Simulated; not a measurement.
The calculation used DFT PBE, scalar-relativistic, plane waves, PAW. All cells share a 420 eV cutoff and Γ-centred k meshes spaced at most about 0.3 Å⁻¹ (about 0.25 or finer for metals, 2π included). No spin polarisation.

All energies are static (0 K, no zero-point motion).

Compare these two cells of GaSi, each relaxed at this level.

A.

```
CELL_PARAMETERS angstrom
0.00000 2.82747 2.82747
2.82747 0.00000 2.82747
2.82747 2.82747 0.00000
ATOMIC_POSITIONS crystal
Ga 0.00000 0.00000 0.00000
Si 0.75000 0.75000 0.75000
```

B.

```
CELL_PARAMETERS angstrom
2.86419 0.00000 0.00000
0.00000 2.86419 0.00000
0.00000 0.00000 4.10813
ATOMIC_POSITIONS crystal
Ga 0.00000 0.00000 0.00000
Si 0.50000 0.50000 0.50000
```

Question: Which would you expect to be lower, and how large is the difference?

Answer: A is lower, by 44 meV/atom. A has the zinc blende type, space group F-43m (No. 216), 22.6 Å³/atom and no gap on its mesh; B has the CuAu (L1_0) type, space group P4/mmm (No. 123), 16.9 Å³/atom and no gap. Counting Si atoms around Ga (those within 1.25 times the shortest such distance or 1.15 times the sum of covalent radii; the shortest distance is added where it is long for a bond), A has Ga 4 and B has Ga 8 from 2.9 Å. The lower one is the more open, so pressure narrows the difference. Even the lower one lies +0.31 eV/atom against the reference forms of the elements (uncorrected), so neither is stable at this level. Both come from invented guesses. The lowest form computed isn't among them: it has the MnP type, space group Pnma (No. 62), 17.9 Å³/atom and lies 83 meV/atom below the best shown.

Cells relaxed within their symmetry can be saddle points. Some structure types and database cells were kept out of the candidates from the start, so a known form may be missing.
